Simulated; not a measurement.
PtRh:

```
CELL_PARAMETERS angstrom
0.00000 2.43486 2.43486
2.43486 0.00000 2.43486
2.43486 2.43486 0.00000
ATOMIC_POSITIONS crystal
Rh 0.50000 0.50000 0.50000
Pt 0.00000 0.00000 0.00000
```

The cell was built by a generator and needn't be a form met in nature.

* Program: an electronic-structure code
* Task: relaxation of cell and atoms
* Functional: RPBE
* Dispersion: D4
* Potentials or basis: built-in PAW
* Cutoff: 420 eV (not typed: the program's choice for these potentials)
* k mesh: 9 × 9 × 9
* Occupations: fermi-dirac, width 0.05 eV
* Spin: no spin polarisation

At the start: volume 14.44 Å³/atom.

Question: How do energy, volume and symmetry change on relaxing?

Answer: It ends after 5 steps and the volume is 16.55 Å³/atom (+14.7 %); space group Fm-3m (No. 225, to 0.05 Å).

Step by step:
```tsv
step	energy change (eV)	largest force (eV/Å)	volume (Å³)
1	0.0000	0.0000	28.87
2	-0.4634	0.0000	33.30
3	-0.4643	0.0000	33.15
4	-0.4644	0.0000	33.10
5	-0.4673	0.0000	33.10
```

Final structure:
```yaml
crystal:
  lattice:
    - [0.00000, 2.54839, 2.54839]
    - [2.54839, 0.00000, 2.54839]
    - [2.54839, 2.54839, 0.00000]
  atoms:
    - { symbol: Rh, position: [0.50000, 0.50000, 0.50000] }
    - { symbol: Pt, position: [0.00000, 0.00000, 0.00000] }
```

Caveat: the plane-wave basis is chosen anew once the cell has moved, so the energies of steps on either side of that aren't comparable; pairwise dispersion overbinds metals, which lowers pressure and volume; the PAW data sets come from PBE, with cores solved anew for the run's functional, which leaves a small shift of forces and pressure.

The RPBE+D4 cell relaxation behind this (2 atoms in its input) took 4.3 s (wall time) on 2 threads of AMD EPYC 7R43 (Zen 3), with a peak memory of 0.39 GiB. Command: `dft run input.yaml --threads 2 --pin off --max-ram 5632MiB --backend cpu --events-out ev --progress --plain --runs-dir out`. The host was shared, so the time is rough. The program was a development build.
